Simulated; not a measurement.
Computed with DFT PBE, scalar-relativistic, plane waves, PAW. Settings: cutoff 420 eV, Γ-centred meshes spaced at most about 0.3 Å⁻¹, and about 0.25 Å⁻¹ or finer for metals (2π included), Gaussian smearing. Spin is collinear.

All energies are static (0 K, no zero-point motion).

Question: Order these relaxed structures of HWCl6 by energy, lowest first, with the energy over the lowest of them.
1.
(parallel moments up to 0.9 μB)
```xyz
8
Lattice="5.1589 2.9785 2.9987 -5.1589 2.9785 2.9987 0.0000 -5.9570 2.9987" Properties=species:S:1:pos:R:3 pbc="T T T"
H     0.0000    0.0000    4.4980
W     0.0000    0.0000    0.0000
Cl    3.5285   -2.0372    4.6660
Cl   -3.5285   -2.0372    4.6660
Cl    0.0000   -4.0744    4.3300
Cl    3.5285    2.0372    4.3300
Cl   -3.5285    2.0372    4.3300
Cl    0.0000    4.0744    4.6660
```

2.
(parallel moments up to 0.5 μB)
```xyz
8
Lattice="6.4082 0.0000 0.0000 2.0547 6.4537 0.0000 2.7712 2.0734 6.1146" Properties=species:S:1:pos:R:3 pbc="T T T"
H     3.2041    0.0000    0.0000
W     0.0000    0.0000    0.0000
Cl    7.0335    1.7199    5.0154
Cl    4.2007    6.8073    1.0992
Cl    3.5655    3.0845    4.1984
Cl    7.6687    5.4427    1.9162
Cl    5.5386    6.4755    5.3414
Cl    5.6955    2.0517    0.7732
```

Answer: 2 (0 meV/atom), 1 (245 meV/atom). Forms: cell 2 P-1; cell 1 R-3m. Counting Cl or H atoms around W (for each partner element, those within 1.25 times its shortest distance or 1.15 times the sum of covalent radii, where it is the nearest in units of that sum or under 1.3): cell 2 has W 6; cell 1 has W 6. Both come from invented guesses.

Weakly bound directions are ill-defined at this level, which has no dispersion term (P-1, R-3m), and this can change margins and order among such cells. These runs have no spin–orbit coupling, which can matter for W. With hydrogen, zero-point motion can shift such differences by 10 meV/atom or more. Another magnetic order may lie lower. Cells relaxed within their symmetry can be saddle points. Some structure types and database cells were kept out of the candidates from the start, so a known form may be missing.
